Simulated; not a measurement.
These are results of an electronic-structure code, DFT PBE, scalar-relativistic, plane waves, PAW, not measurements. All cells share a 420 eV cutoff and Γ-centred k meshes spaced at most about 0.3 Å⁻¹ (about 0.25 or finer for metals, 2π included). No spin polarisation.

Temperature and zero-point effects are left out.

Task: Order these relaxed structures of Si₂As by energy, lowest first, with the energy over the lowest of them.
A. Space group I4_1/amd (No. 141), tetragonal, a = 4.834 Å, c = 8.729 Å. Si is surrounded by 3 Si at 2.44–2.52 Å, 2 As at 2.59 Å and 1 As at 3.10 Å; As is surrounded by 4 Si at 2.59 Å.
B. Space group P4/nmm (No. 129), tetragonal, a = 3.593 Å, c = 7.919 Å. Si on a site of symmetry -4m2 is surrounded by 4 Si at 2.54 Å and 4 Si at 3.00 Å; Si on a site of symmetry 4mm is surrounded by 5 As at 2.58–2.65 Å and 4 Si at 3.00 Å; As has 5 Si at 2.58–2.65 Å.
C. Space group P4/mbm (No. 127), tetragonal, a = 6.651 Å, c = 2.539 Å. Si is surrounded by 3 Si at 2.41–2.54 Å and 2 As at 2.62 Å; As is surrounded by 2 As at 2.54 Å and 4 Si at 2.62 Å.
D. Space group R-3m (No. 166), trigonal, a = 3.661 Å, c = 15.777 Å. Si is surrounded by 1 Si at 2.34 Å and 3 As at 2.57 Å; As has 6 Si at 2.57 Å.

Result: A (0 meV/atom), C (78 meV/atom), B (176 meV/atom), D (250 meV/atom). Counting As atoms around Si (those within 1.25 times the shortest such distance or 1.15 times the sum of covalent radii, 1.27 where that leaves under three; a plus sign parts nearer from farther groups; the shortest distance is added where it exceeds 1.18 times the sum of covalent radii; a slash parts the counts of unlike sites): A has Si 2+1; C has Si 2; B has Si 4 from 3.4 Å/5; D has Si 3. A holds Si–Si bonds in all directions (shortest 2.44 Å); C holds Si–Si chains (shortest 2.41 Å) and As–As chains (shortest 2.54 Å); B holds Si–Si nets (shortest 2.54 Å); D holds Si–Si pairs (shortest 2.34 Å). All come from invented guesses. Even the lowest of the cells shown lies +0.25 eV/atom against the elements.

In R-3m an odd number of electrons in the primitive cell allows no gap without spin; a larger cell or a magnetic state could open one. Cells relaxed within their symmetry can be saddle points. Some candidate types were left out of the draw beforehand, so a known form may be missing.
